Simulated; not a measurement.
The system is CuTe.

```
Cu Te
1.0
     6.33712    3.16856    3.16856
     3.16856    6.33712    3.16856
     3.16856    3.16856    6.33712
Cu Te
2 2
Direct
  0.00000 0.00000 0.00000
  0.50000 0.50000 0.50000
  0.12500 0.12500 0.12500
  0.62500 0.62500 0.62500
```

The cell comes from a database or a generator and needn't be the stable form of this composition.

The cell isn't the ideal one: another cell of the same crystal, with 4 atoms.

Base run:

| Property | Result |
| --- | --- |
| Program | unnamed code |
| Functional | r2SCAN |
| Potentials or basis | built-in PAW |
| Cutoff | 500 eV |
| Density cutoff | 2000 eV |
| k mesh | 5 × 5 × 5 |
| Occupations | gaussian, width 0.05 eV |
| Spin | collinear spin, antiferromagnetic start |
| Starting moments | [0.6, -0.6, 0.0, 0.0] μB |
| Hubbard terms | Cu d U = 7 eV |

Its results: band gap on the k mesh none (metal or under the smearing width); pressure -7.6 GPa; net moment 0.00 μB per cell.

Q: The run is repeated on the same cell with these changes: hubbard terms from Cu d U = 7 eV to none; hubbard projectors from ortho-atomic (the default) to none. What comes out?

A: Band gap on the k mesh none (metal or under the smearing width); pressure -8.5 GPa; net moment 0.00 μB per cell.

Caveats: the magnetic or orbital state may not be the lowest; the PAW data sets come from PBE, with cores solved anew for the run's functional, which leaves a small shift of forces and pressure; the U is typed as a test and isn't derived for this compound (some runs).

Not every run made on this cell is shown here.

Wall-clock times with 4 atoms in the input: r2SCAN+U single point, 44 s; r2SCAN single point, 49 s. They ran on 2 threads of Intel Xeon at 2.7 GHz. Launch command: `dft run input.yaml --threads 2 --pin off --max-ram 5632MiB --backend cpu --events-out ev --progress --plain --runs-dir out`. This isn't a like-for-like benchmark. The hosts were shared, and the program was a development build.
